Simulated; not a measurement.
# Calculated ¹⁴N nuclear quadrupole resonance for Zr3N4

Cell: a COD entry, ions relaxed with PBE at fixed cell.

Space group I-43d (No. 220); a = 6.7400 Å.

```
site  Wyckoff  site symmetry       x       y       z
  Zr      12a           -4..  0.3750  0.0000  0.2500
   N      16c            .3.  0.0687  0.0687  0.0687
```

One atom of each set is listed; the run and its k-mesh use a cell of 14 atoms with edges of 5.84, 5.84, 5.84 Å.

Method: Kohn–Sham DFT, PBE, plane waves and PAW (field gradients read without the response of the frozen cores, which leaves them typically 4 to 6 % off), scalar-relativistic, 420 eV cutoff, Γ-centred 6×6×6 k-points, Fermi–Dirac smearing 0.02 eV.

¹⁴N: I = 1, Q = 20.44 mb (year-2017 value). Static lattice, zero field.

Task: The simulated lines lie at 0.218 MHz. What are |C_Q|, η and |V_zz| at N?

Result: For I = 1 the lines are ν± = (3/4)|C_Q|(1 ± η/3) and ν₀ = |C_Q|η/2. Here |C_Q| = 0.291 MHz, η = 0.00 and |V_zz| = 0.59 × 10²¹ V/m². The calculation gives V_zz positive; the lines don't show the sign. The site has 6 Zr at 2.23–2.44 Å.

An axis of threefold or higher order runs through N, so V_zz lies along it and η is zero.

Without spin–orbit coupling (the program notes it for Zr) the gradients can shift by some per cent, and by up to a factor of two, as the program warns. With a gap of 0.7 eV on this mesh, small gradients can still move by 0.1 × 10²¹ V/m² or more as the k-mesh gets denser.

Timing: the run behind this (14 atoms in its input) needed 9.4 s of wall time on one thread of Intel Xeon 6975P-C (Granite Rapids). The command was `dft run input.yaml --threads 1 --pin off --max-ram 2560MiB --backend cpu --events-out ev --progress --plain --runs-dir out`. The host was shared, and the program was a development build.
